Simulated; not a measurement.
A crystal relaxed with r2SCAN has space group P-4m2 (No. 115) and a = 3.677 Å, c = 10.779 Å.

| atom | site | x | y | z |
| --- | --- | --- | --- | --- |
| B | 1a | 0.0000 | 0.0000 | 0.0000 |
| P | 2g | 0.0000 | 0.5000 | 0.0996 |
| Xx | 2f | 0.5000 | 0.5000 | 0.2343 |
| P | 2g | 0.5000 | 0.0000 | 0.3670 |
| Xx | 1d | 0.0000 | 0.0000 | 0.5000 |

r2SCAN gives a direct gap of 1.25 eV at Γ. With HSE06 the gap is 1.72 eV and direct, at Γ. With PBE the gap is 0.98 eV and direct, at Γ. Meshes: r2SCAN 8×8×4, HSE06 4×4×2, PBE 8×8×4. r2SCAN's ε∞ is 8.2 along x and y, 8.1 along z.

Task: Which element is Xx?
A. Al
B. Tl
C. In
D. Ga

Result: A. Xx is Al: Al₃BP₄ as one 8-atom ordering (P-4m2) on the zincblende lattice. B is surrounded by 4 P at 2.13 Å; P is surrounded by 2 B at 2.13 Å and 2 Al at 2.34 Å; Al is surrounded by 4 P at 2.33–2.34 Å; P is surrounded by 4 Al at 2.33 Å; Al is surrounded by 4 P at 2.33 Å.

The calculation is spin-unpolarised, and the structure need not be a phase that has been made.

The meshes of the hybrids are coarse, so their gaps aren't converged to the digits shown.

Time and hardware: 7 timed runs behind this (inputs of 8 atoms) took 7.7 to 70 s of wall time each (median 17 s), on 4 threads of Arm Neoverse V2. Of these: PBE band structure, 7.7 s; HSE06 single point, 35 s. The times give a sense of scale, and aren't a controlled comparison. The hosts were shared, and the program was a development build.
